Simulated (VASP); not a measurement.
## VASP 6.6.1 run: Mg2Sn

INCAR

```
ENCUT = 520
LWAVE = .FALSE.
ISIF = 2
ISMEAR = 2
SIGMA = 0.2
NELM = 120
EDIFF = 1E-7
GGA = RE
LASPH = .TRUE.
NSW = 0
PREC = Accurate
IBRION = -1
LCHARG = .FALSE.
NBANDS = 16
LREAL = .FALSE.
```

KPOINTS

```
KPOINTS created by Atomic Simulation Environment
0
Monkhorst-Pack
6 6 6
0 0 0
```

POSCAR

```
Sn Mg
 1.0000000000000000
     0.0000000000000000    3.3799352820999999    3.3123365763999999
     3.3799352820999999    0.0000000000000000    3.3123365763999999
     3.3799352820999999    3.3799352820999999    0.0000000000000000
 Sn  Mg
   1   2
Cartesian
  0.0000000000000000  0.0000000000000000  0.0000000000000000
  1.6899676410500000  1.6899676410500000  1.6561682881999999
  5.0699029231500008  5.0699029231500008  4.9685048646000007
```

The recommended PBE PAW datasets give the neutral cell 18 valence electrons.

Command

```
mpirun -np 1 vasp_std
```

OSZICAR

```
N       E                     dE             d eps       ncg     rms          rms(c)
DAV:   1     0.970927279118E+02    0.97093E+02   -0.84165E+03  2024   0.118E+03
DAV:   2     0.887233277712E+00   -0.96205E+02   -0.93488E+02  2136   0.305E+02
DAV:   3    -0.682762288576E+01   -0.77149E+01   -0.76711E+01  2720   0.754E+01
DAV:   4    -0.702837189505E+01   -0.20075E+00   -0.20072E+00  2352   0.132E+01
DAV:   5    -0.703693958913E+01   -0.85677E-02   -0.85676E-02  3056   0.245E+00    0.329E+00
DAV:   6    -0.683032191895E+01    0.20662E+00   -0.19170E-01  2472   0.183E+00    0.188E+00
DAV:   7    -0.677653649589E+01    0.53785E-01   -0.18700E-01  2544   0.258E+00    0.483E-01
DAV:   8    -0.677909408425E+01   -0.25576E-02   -0.16620E-02  2560   0.145E+00    0.197E-01
DAV:   9    -0.677948698005E+01   -0.39290E-03   -0.13605E-03  2448   0.413E-01    0.429E-02
DAV:  10    -0.677951193990E+01   -0.24960E-04   -0.16715E-04  2272   0.836E-02    0.129E-02
DAV:  11    -0.677953375261E+01   -0.21813E-04   -0.48672E-05  2144   0.449E-02    0.694E-03
DAV:  12    -0.677953553278E+01   -0.17802E-05   -0.58102E-06  2712   0.284E-02    0.249E-03
DAV:  13    -0.677953535894E+01    0.17384E-06   -0.24684E-06  2176   0.159E-02    0.125E-03
DAV:  14    -0.677953540516E+01   -0.46216E-07   -0.87532E-08  2528   0.202E-03
   1 F= -.67795354E+01 E0= -.67795574E+01  d E =0.879414E-04
```

Standard output (part)

```
POSCAR found type information on POSCAR SnMg
 POSCAR found :  2 types and       3 ions
 LDA part: xc-table for (Slater+PW92), standard interpolation
 POSCAR, INCAR and KPOINTS ok, starting setup
 WAVECAR not read
 entering main loop
```

From OUTCAR

```
k-points           NKPTS =     63   k-points in BZ     NKDIM =     63   number of bands    NBANDS=     16

   NELECT =      18.0000    total number of electrons

   dimension x,y,z NGX =    36 NGY =   36 NGZ =   36
   dimension x,y,z NGXF=    72 NGYF=   72 NGZF=   72

  energy-cutoff  :      520.00
  volume of cell :       75.68
      direct lattice vectors                 reciprocal lattice vectors
     0.000000000  3.379935282  3.312336576    -0.147931827  0.147931827  0.150950843
     3.379935282  0.000000000  3.312336576     0.147931827 -0.147931827  0.150950843
     3.379935282  3.379935282  0.000000000     0.147931827  0.147931827 -0.150950843

 k-points in reciprocal lattice and weights: KPOINTS created by Atomic Simulation Env
   0.08333333  0.08333333  0.08333333       0.009
   0.25000000  0.08333333  0.08333333       0.019
   0.41666667  0.08333333  0.08333333       0.019
  -0.41666667  0.08333333  0.08333333       0.019
  -0.25000000  0.08333333  0.08333333       0.019
  -0.08333333  0.08333333  0.08333333       0.019
   0.25000000  0.25000000  0.08333333       0.009
   0.41666667  0.25000000  0.08333333       0.019
   ...

 E-fermi :   4.4811

 k-point     1 :       0.0833    0.0833    0.0833
  band No.  band energies     occupation
      1     -16.4954      2.00000
      2     -16.4919      2.00000
      3     -16.4918      2.00000
      4     -16.4546      2.00000
      5     -16.4504      2.00000
      6      -4.6207      2.00000
      7       3.7950      1.99994
      8       4.3817      1.87417
      9       4.4469      1.35336
     10       6.2631      0.00000
     11       6.7991      0.00000
     12       6.8761      0.00000
     13       7.0612      0.00000
     14       9.1884      0.00000
     15       9.2793      0.00000
     16       9.4726      0.00000

 k-point     2 :       0.2500    0.0833    0.0833
  band No.  band energies     occupation
      1     -16.4950      2.00000
      2     -16.4912      2.00000
      3     -16.4903      2.00000
      4     -16.4542      2.00000
      5     -16.4504      2.00000
      6      -4.3197      2.00000
      7       2.2556      2.00000
      8       3.4290      2.00000
      9       4.3288      2.06980
     10       6.3111      0.00000
     11       7.0390      0.00000
     12       7.1816      0.00000
     13       8.2092      0.00000
     14       8.4222      0.00000
     15       9.6519      0.00000
     16      10.0414      0.00000

 k-point     3 :       0.4167    0.0833    0.0833
  band No.  band energies     occupation
      1     -16.4940      2.00000
      2     -16.4898      2.00000
      3     -16.4889      2.00000
      4     -16.4538      2.00000
      5     -16.4502      2.00000
      6      -3.6847      2.00000
      7       0.3761      2.00000
      8       3.0653      2.00000
      9       3.8611      1.99963
     10       5.8746      0.00000
     11       6.8784      0.00000
     12       7.0050      0.00000
     13       9.1318      0.00000
     14       9.4458      0.00000
     15       9.9065      0.00000
     16      11.6812      0.00000

 ...

  Total        1.2143913      1.2143913      1.6648737      0.0000000      0.0000000     -0.0000000
  in kB       25.7091668     25.7091668     35.2460660      0.0000000      0.0000000     -0.0000000
  external PRESSURE =      28.8881332 kB  Pullay stress =       0.0000000 kB

 POSITION                                       TOTAL-FORCE (eV/Angst)
 -----------------------------------------------------------------------------------
      0.00000      0.00000      0.00000         0.000000     -0.000000     -0.000000
      1.68997      1.68997      1.65617        -0.000000     -0.000000      0.000000
      5.06990      5.06990      4.96850         0.000000      0.000000     -0.000000
 -----------------------------------------------------------------------------------
    total drift:                               -0.000000      0.000000      0.000000

  FREE ENERGIE OF THE ION-ELECTRON SYSTEM (eV)
  ---------------------------------------------------
  free  energy   TOTEN  =        -6.7795354052 eV

  energy  without entropy=       -6.7796233466  energy(sigma->0) =       -6.77955739
```

It converged. Results: gap between bands v and c on the k mesh 0.05 eV; least direct gap on the k mesh 1.58 eV; pressure 2.9 GPa. Band v is the last that the valence electrons fill when counted band by band, and c is the next.

The shifted mesh misses Γ, so a band edge there is missed.

On sound settings PBE gives a gap of -0.32 eV on its mesh and a pressure of 1.9 GPa for the intended cell.

The run took about 61 s on one core of a shared host (Intel Xeon Platinum 8488C) and held 0.25 GiB at most.
